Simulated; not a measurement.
The calculation used DFT PBE, scalar-relativistic, plane waves, PAW. Settings: cutoff 420 eV, Γ-centred meshes spaced at most about 0.3 Å⁻¹, and about 0.25 Å⁻¹ or finer for metals (2π included), Gaussian smearing. No spin polarisation.

These are static total energies at zero pressure.

Two relaxed structures of Li3B2:

1.

```cif
data_structure
_symmetry_space_group_name_H-M 'Cmmm'
_symmetry_Int_Tables_number 65
_cell_length_a 3.1350
_cell_length_b 9.8472
_cell_length_c 4.0060
_cell_angle_alpha 90.000
_cell_angle_beta 90.000
_cell_angle_gamma 90.000
_cell_volume 123.67
loop_
_atom_site_label
_atom_site_type_symbol
_atom_site_symmetry_multiplicity
_atom_site_Wyckoff_symbol
_atom_site_fract_x
_atom_site_fract_y
_atom_site_fract_z
_atom_site_occupancy
Li1 Li 4 j 0.00000 0.85260 0.50000 1
Li2 Li 2 b 0.50000 0.00000 0.00000 1
B1 B 4 e 0.75000 0.75000 0.00000 1
```

2.

```cif
data_structure
_symmetry_space_group_name_H-M 'P-3m1'
_symmetry_Int_Tables_number 164
_cell_length_a 3.3072
_cell_length_b 3.3072
_cell_length_c 6.8838
_cell_angle_alpha 90.000
_cell_angle_beta 90.000
_cell_angle_gamma 120.000
_cell_volume 65.21
loop_
_atom_site_label
_atom_site_type_symbol
_atom_site_symmetry_multiplicity
_atom_site_Wyckoff_symbol
_atom_site_fract_x
_atom_site_fract_y
_atom_site_fract_z
_atom_site_occupancy
Li1 Li 2 d 0.33333 0.66667 0.69103 1
Li2 Li 1 a 0.00000 0.00000 0.00000 1
B1 B 2 d 0.33333 0.66667 0.01153 1
```

Question: Which would you expect to be lower, and how large is the difference?

Answer: Cell 1 is lower, by 248 meV/atom. Cell 1 has space group Cmmm (No. 65), 12.4 Å³/atom and no gap on its mesh; cell 2 has space group P-3m1 (No. 164), 13.0 Å³/atom and no gap. Counting B atoms around Li (those within 1.25 times the shortest such distance or 1.15 times the sum of covalent radii; the shortest distance is added where it is long for a bond; a slash parts the counts of unlike sites), cell 1 has Li 4/4 from 2.6 Å and cell 2 has Li 1/6. Cell 1 holds B–B chains (shortest 1.57 Å); cell 2 holds B–B nets (shortest 1.92 Å). The denser one is the lower, and pressure would at first widen the difference. Both come from invented guesses.

Cells relaxed within their symmetry can be saddle points.
